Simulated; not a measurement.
Level of theory: DFT PBE, scalar-relativistic, plane waves, PAW. Settings: cutoff 420 eV, Γ-centred meshes spaced at most about 0.3 Å⁻¹, and about 0.25 Å⁻¹ or finer for metals (2π included), Gaussian smearing. No spin polarisation.

Each guess is relaxed in cell and atoms at zero pressure, on a coarse mesh first where it starts far from rest and then on a converged one. The steps can't lower the symmetry of the start, but it can rise. Energies are static (0 K, no zero-point motion).

Two unrelaxed guesses for LuSc₄O:

A.

```
Lu Sc O
1.0
     3.31985    0.00000    0.00000
     0.00000    3.31985    0.00000
     0.00000    0.00000    8.07814
Lu Sc O
1 4 1
Cartesian
  0.0000 0.0000 0.0000
  1.6599 1.6599 1.3285
  0.0000 0.0000 5.3756
  0.0000 0.0000 2.7025
  1.6599 1.6599 6.7496
  1.6599 1.6599 4.0391
```

B.

```
Lu Sc O
1.0
     2.70744   -4.55793    0.00000
     2.70744    4.55793    0.00000
     0.00000    0.00000    4.28158
Lu Sc O
1 4 1
Direct
  0.00000 0.00000 0.50000
  0.16640 0.83360 0.00000
  0.83360 0.16640 0.00000
  0.00000 0.50000 0.50000
  0.50000 0.00000 0.50000
  0.50000 0.50000 0.00000
```

Question: Do they relax into the same structure? If not, which is lower?

Answer: No. A ends lower, by 0.39 eV/atom. A: P4/mmm at 14.8 Å³/atom → P4/mmm at 20.1 Å³/atom; B: Cmmm at 17.6 Å³/atom → Cmmm at 28.9 Å³/atom. Counting Lu or Sc atoms around O (for each partner element, those within 1.25 times its shortest distance or 1.15 times the sum of covalent radii, where it is the nearest in units of that sum or under 1.3), the end of A has O 8 and the end of B has O 2. End of A. Conventional cell: a = 3.020 Å, c = 13.244 Å. Lu is surrounded by 4 Lu at 3.02 Å and 8 Sc at 3.42 Å; around Sc on its first site lie 4 Sc at 3.02 Å, 4 Sc at 3.32 Å and 4 Lu at 3.42 Å; O is surrounded by 8 Sc at 2.56 Å and 4 O at 3.02 Å; 1 more site not described. End of B. Conventional cell: a = 5.264 Å, b = 12.337 Å, c = 5.347 Å. Lu is surrounded by 4 Sc at 3.35 Å, 4 O at 3.75 Å and 8 Sc at 4.19 Å; Sc on a site of symmetry m2m has 1 O at 1.87 Å, 4 Sc at 3.22 Å, 3 Sc at 3.58–3.74 Å and 4 Lu at 4.19 Å; around O lie 2 Sc at 1.87 Å and 4 Lu at 3.75 Å; 1 more site not described.

Ends held by symmetry can be saddle points. A magnetic state wasn't ruled out in cells without spin, among them P4/mmm, Cmmm.
